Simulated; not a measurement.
The cell of CaSi2 is invented: 3-, 6-connected net, elements by coordination (I4_1/amd, No. 141). Its size is a rough estimate.

```cif
data_structure
_symmetry_space_group_name_H-M 'I4_1/amd:1'
_symmetry_Int_Tables_number 141
_cell_length_a 5.2868
_cell_length_b 5.2868
_cell_length_c 12.7493
_cell_angle_alpha 90.000
_cell_angle_beta 90.000
_cell_angle_gamma 90.000
_cell_volume 356.34
loop_
_atom_site_label
_atom_site_type_symbol
_atom_site_symmetry_multiplicity
_atom_site_Wyckoff_symbol
_atom_site_fract_x
_atom_site_fract_y
_atom_site_fract_z
_atom_site_occupancy
Ca1 Ca 4 a 0.00000 0.00000 0.00000 1
Si1 Si 8 e 0.50000 0.50000 0.28721 1
```

Level of theory: DFT PBE, scalar-relativistic, plane waves, PAW. Cutoff 420 eV, Gaussian smearing, Γ-centred meshes. Cell and atoms relax first on a coarse mesh and then on a finer one. In between, the cell is made exact in the group found at 0.06 Å. In metals the finer mesh still leaves noise of several meV/atom or more. The steps can't lower the symmetry of their start. No spin polarisation.

A guess keeps its type if space group and coordination stay and the shape of the cell changes little (axis ratios within about 15 %, angles within 6°); the volume may change.

**Question.** Does this structure survive the relaxation?

**Answer.** It doesn't keep its type. The symmetry stays I4_1/amd (No. 141). The volume per atom shrinks by 5.9 %, from 29.7 to 27.9 Å³. The shortest distance goes from 2.69 Å (Ca–Si) to 2.32 Å (Si–Si). The ratio c/a of the conventional cell changes by a factor of 2.40. Counting neighbours within 15 % of an atom's shortest distance, the start has Ca 6, Si 3 and the end Ca 4, Si 2. In detail, at the end Ca has 4 Si at 2.90 Å and 2 Si at 3.43 Å; Si has 2 Si at 2.32 Å and 2 Ca at 2.90 Å.

```
CELL_PARAMETERS angstrom
-1.93591 1.93591 11.18233
1.93591 -1.93591 11.18233
1.93591 1.93591 -11.18233
ATOMIC_POSITIONS crystal
Ca 0.00000 0.00000 0.00000
Ca 0.75000 0.25000 0.50000
Si 0.84659 0.84659 0.00000
Si 0.59659 0.09659 0.50000
Si 0.90341 0.40342 0.50000
Si 0.15341 0.15341 0.00000
```

The last run used a 14×14×14 mesh for its 6-atom cell and Gaussian smearing of 0.10 eV. A structure relaxed within its symmetry needn't be a true minimum.

Wall time of the runs with 6 atoms in the input, where recorded: PBE single point, 8.5 s; PBE cell relaxation (2 runs), 3.9 to 5.3 min each. They ran on one thread of Arm Neoverse V1. Launch command: `dft run input.yaml --threads 1 --pin off --max-ram 2560MiB --backend cpu --events-out ev --progress --plain --runs-dir out`. This isn't a like-for-like benchmark. The hosts were shared with other jobs. The program was a development build.
